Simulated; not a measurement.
**Ta2O5: Electric field gradients**

The cell is a structure deposited in the COD whose atoms were relaxed with PBE, the cell held.

Space group Pccm (No. 49); a = 3.6770, b = 6.2170, c = 7.7940 Å.

```
site  Wyckoff  site symmetry       x       y       z
 Ta1       2b          ..2/m  0.5000  0.5000  0.5000
 Ta3       2a          ..2/m  0.0000  0.0000  0.5000
  O5       4q            ..m  0.9986  0.6780  0.5000
  O9       2h            222  0.5000  0.5000  0.7500
 O11       2d          ..2/m  0.5000  0.0000  0.5000
 O13       2e            222  0.0000  0.0000  0.7500
```

One atom of each set is listed.

All values are calculated (DFT, PBE, plane waves and PAW, with spin–orbit coupling, 420 eV cutoff, Γ-centred 7×4×3 k-points, Fermi–Dirac smearing 0.02 eV), not measured.

V_zz is the principal component of the electric field gradient with the largest magnitude, η = (V_xx − V_yy)/V_zz and C_Q = eQV_zz/h.

¹⁸¹Ta: I = 7/2, Q = 3170 mb; ¹⁷O: I = 5/2, Q = -25.58 mb. Nuclear quadrupole moments: year-2017 set (Pyykkö).

(1) Which values are expected at the nuclei?

Answers

(1) 

```json
{"site": "Ta1", "atoms": "2", "first shell": "6 O at 1.95–2.15 Å", "V_zz (10²¹ V/m²)": "72.9", "η": "0.74", "C_Q (MHz)": "5589"}
{"site": "Ta3", "atoms": "2", "first shell": "6 O at 1.84–2.00 Å", "V_zz (10²¹ V/m²)": "48.0", "η": "0.95", "C_Q (MHz)": "3682"}
{"site": "O5", "atoms": "4", "first shell": "3 Ta at 2.00–2.15 Å", "V_zz (10²¹ V/m²)": "6.30", "η": "0.55", "C_Q (MHz)": "-3.90"}
{"site": "O9", "atoms": "2", "first shell": "2 Ta at 1.95 Å, angle 180°", "V_zz (10²¹ V/m²)": "-2.71", "η": "0.69", "C_Q (MHz)": "1.68"}
{"site": "O11", "atoms": "2", "first shell": "2 Ta at 1.84 Å, angle 180°", "V_zz (10²¹ V/m²)": "6.93", "η": "0.03", "C_Q (MHz)": "-4.28"}
{"site": "O13", "atoms": "2", "first shell": "2 Ta at 1.95 Å, angle 180°", "V_zz (10²¹ V/m²)": "-2.39", "η": "0.17", "C_Q (MHz)": "1.48"}
```

At this cell the PBE pressure is 8 GPa (principal stresses up to 16 GPa in size), so it isn't the equilibrium cell of PBE. The entry's cell may itself be off. This high-symmetry form of Ta2O5 is unstable when cold, to bending of the straight metal–oxygen–metal chains of this idealised model. The symmetry of the cell holds that distortion back, wholly or in part, and it would change the field gradients, the more the larger the distortion. With these PAW files V_zz is typically within 2 to 3 % of all-electron values, but misses above 10 % occur on Ta. With a gap of 0.3 eV on this mesh, the gradients can still move by some per cent as the k-mesh gets denser. Where η is near 1 the sign of V_zz means little.

Run time: the run behind this (14 atoms in its input) took 69 s on 4 threads of Arm Neoverse V1, with a peak memory of 2.1 GiB. Launch command: `dft run input.yaml --threads 4 --pin off --max-ram 8192MiB --backend cpu --events-out ev --progress --plain --runs-dir out`. The host was shared, and the program was a development build.
